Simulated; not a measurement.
Computed with an electronic-structure code, DFT PBE, scalar-relativistic, plane waves, PAW. All cells share a 420 eV cutoff and Γ-centred k meshes spaced at most about 0.3 Å⁻¹ (about 0.25 or finer for metals, 2π included). No spin polarisation.

All energies are static (0 K, no zero-point motion).

Compare these two cells of MgZn₂TeS₂, each relaxed at this level.

A. Space group P-4m2 (No. 115), tetragonal, a = 3.779 Å, c = 10.987 Å. Mg has 4 Te at 2.67 Å; around Zn lie 1 S at 2.34 Å and 4 S at 2.70 Å; Te is surrounded by 4 Mg at 2.67 Å; around S lie 1 Zn at 2.34 Å and 4 Zn at 2.70 Å.

B. Space group P-3m1 (No. 164), trigonal, a = 3.781 Å, c = 9.448 Å. Mg is surrounded by 6 S at 2.65 Å; Zn has 3 S at 2.59 Å and 3 Te at 2.84 Å; around Te lie 6 Zn at 2.84 Å; S has 3 Zn at 2.59 Å and 3 Mg at 2.65 Å.

Question: Which is lower in energy, and by how much?

Answer: B is lower, by 294 meV/atom. A has space group P-4m2 (No. 115), 26.2 Å³/atom and a gap of 0.08 eV on its mesh; B has space group P-3m1 (No. 164), 19.5 Å³/atom and no gap. Counting S or Te atoms around Mg and Zn (for each partner element, those within 1.25 times its shortest distance or 1.15 times the sum of covalent radii, where it is the nearest in units of that sum or under 1.3; a plus sign parts groups by distance over the sum of covalent radii), A has Mg 4, Zn 1+4 and B has Mg 6, Zn 6. Both come from invented guesses.

Weakly bound directions are ill-defined at this level, which has no dispersion term (P-4m2), and this can change margins and order among such cells. These runs have no spin–orbit coupling, which can matter for Te. Cells relaxed within their symmetry can be saddle points.
